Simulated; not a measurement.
An input:

```yaml
crystal:
  lattice:
    - [4.2400293606, 0.0, 0.0]
    - [-2.1200146803, 3.6719731391, 0.0]
    - [0.0, 0.0, 2.2887016207]
  atoms:
    - { symbol: Cr, position: [0.0, 1.0, 0.0] }
    - { symbol: Cr, position: [0.3333333333, 0.6666666667, 0.5] }
    - { symbol: Cr, position: [0.6666666667, 0.3333333333, 0.5] }
hamiltonian:
  xc: pbesol
  pseudopotentials:
    kind: paw
    paw:
      Cr: "pseudopotentials/Cr.paw"
basis:
  ecutwfc: 420
  fft_grid_basis: typed
kpoints:
  mp_grid: { grid: [10, 10, 16], shift: [0, 0, 0] }
magnetization:
  spin_polarized: false
scf:
  occupations: { method: fermi_dirac, width: 0.1 }
  lower_state_search: "off"
output:
  stress: true
```

Terminal output

```
Warning: the record states the generating functional pbe (its physics header spells it `PBE`), which answers neither for hamiltonian.xc's functional nor for the pbesol family's — results may be inconsistent (PPs are generated against a specific XC)
Engine: dft, x86_64-unknown-linux-gnu
Pseudopotentials: kind: paw
Pseudopotential: Cr, paw, valence charge 14, recommended cutoff 420 eV (normal) 
Functional definition: PBEsol
  exchange = pbesol_x
  correlation = pbesol_c
Crystal: 3 atoms, lattice volume = 35.633 Å³
Basis set: ecut = 420 eV, 685 PW (Γ)
Bands: 26, of which v1, the nominal top of the filled ones, is band 21 counted from 1 (20 counted from 0)
Symmetry: 24 space group operations
Space group: P6/mmm (ITA 191), of the structure as read, at distance tolerance 3.3e-5 Å
k-points: 126 of 1600
Non-local potential: Cr, projectors of the file, l = 0: 3, l = 1: 2, l = 2: 3, l = 3: 1
PAW form: soft (Blöchl's): semilocal exchange-correlation on the pseudo side does not see the compensation charge
PAW frozen core: Cr, regenerated for the run's functional, and the local potential with it (the file was generated under x = pbe(κ = 0.804, μ = 0.2195149727645171), c = pbe(β = 0.06672455060314922))
PAW one-centre angular grid: Cr, 590 points (default); XC on 64 Gauss nodes
Initial density: superposition of atomic densities (neutral atoms: chi_scale 0, normalization atom), corrected by the library's trained network
Initial wavefunctions: pseudopotential atomic-orbital guess
Functional: x = pbesol(κ = 0.804, μ = 0.12345679012345678), c = pbesol(β = 0.046)
SCF iter   1: F=—  HF=-10046.565973 eV  |F-HF|=—  |Δ(HF+E_count)|=         —  Δρ=2.22e-2  dr2=2.48e-1  ethr=1.77e-3  ⟨swp⟩=3.6  Hψ=10094  notcnv=0
SCF iter   2: F=—  HF=-10046.558493 eV  |F-HF|=—  |Δ(HF+E_count)|=   7.48e-3  Δρ=1.46e-2  dr2=1.20e-1  ethr=5.91e-4  ⟨swp⟩=2.0  Hψ=4592  notcnv=0
SCF iter   3: F=—  HF=-10046.554824 eV  |F-HF|=—  |Δ(HF+E_count)|=   3.67e-3  Δρ=5.49e-3  dr2=9.19e-3  ethr=2.86e-4  ⟨swp⟩=1.6  Hψ=3507  notcnv=0
SCF iter   4: F=—  HF=-10046.552722 eV  |F-HF|=—  |Δ(HF+E_count)|=   2.10e-3  Δρ=7.68e-4  dr2=1.51e-4  ethr=2.19e-5  ⟨swp⟩=2.4  Hψ=5565  notcnv=0
SCF iter   5: F=—  HF=-10046.552709 eV  |F-HF|=—  |Δ(HF+E_count)|=   1.27e-5  Δρ=2.12e-4  dr2=1.08e-5  ethr=3.59e-7  ⟨swp⟩=2.1  Hψ=4571  notcnv=0
SCF iter   6: F=—  HF=-10046.552712 eV  |F-HF|=—  |Δ(HF+E_count)|=   3.11e-6  Δρ=4.41e-5  dr2=3.74e-7  ethr=2.57e-8  ⟨swp⟩=2.2  Hψ=4369  notcnv=0
SCF iter   7: F=-10046.552712 eV  HF=-10046.552712 eV  |F-HF|=2.65e-8  |Δ(HF+E_count)|=   3.52e-7  Δρ=1.04e-5  dr2=3.41e-8  ethr=2.38e-10  ⟨swp⟩=4.0  Hψ=10047  notcnv=0
SCF 1 converged in 7 iterations: F = -10046.552712 eV  dr2 = 3.41e-8
SCF converged after 7 iterations
Free energy (F): -10046.552712 eV
Harris-Foulkes:  -10046.552712 eV  (|F-HF|=2.65e-8)
Internal energy: -10046.399955 eV  (E = F + TS)
E sigma→0 (E₀):  -10046.476334 eV
Entropy (-TS):   -0.152757 eV (-50.919 meV/atom)
Fermi energy:    18.606482 eV
--- Per-component energies (eV) ---
  E_band       = -456.408103
  E_kinetic    = 1031.086708
  E_local      = -3641.294003  (includes V_loc(G=0)·N_el)
  E_nonlocal   = 242.399919
  E_hartree    = 1582.170867
  E_xc         = -416.757601
  E_vxc        = -533.985567  (∫ρ·V_xc dr)
  E_paw        = -3502.669830  (= ΣΔE_a)
  E_vpaw       = -718.948687  (= ΣTr[D̂ρ^β])
  E_aug_tail   = 0.001150  (compensation charges beyond the density's cutoff)
  E_ewald      = -5341.817163
  E_core_change = 0.479999  (= ΣΔE_core)
  E_smearing   = -0.152757  (= −TS)
  E_closure    = -0.000000  (closes the sum)
  Σ components = -10046.552712   (vs F -10046.552712, Δ=0.00e0)
--- Stress (GPa, compression-positive) ---
       -9.286003       0.000000       0.000000
        0.000000      -9.286003      -0.000000
        0.000000      -0.000000      -9.296813
  P = ⅓ Tr σ = -9.2896 GPa (-92.896 kbar)
```

Command:

```sh
dft run input.yaml --threads 2 --pin off --max-ram 5120MiB --backend cpu --events-out ev --progress --plain --runs-dir out
```

On 2 threads of Intel(R) Xeon(R) 6975P-C (Granite Rapids) (shared host) this took about 2.2 s of wall time and 4.1 s of CPU time.
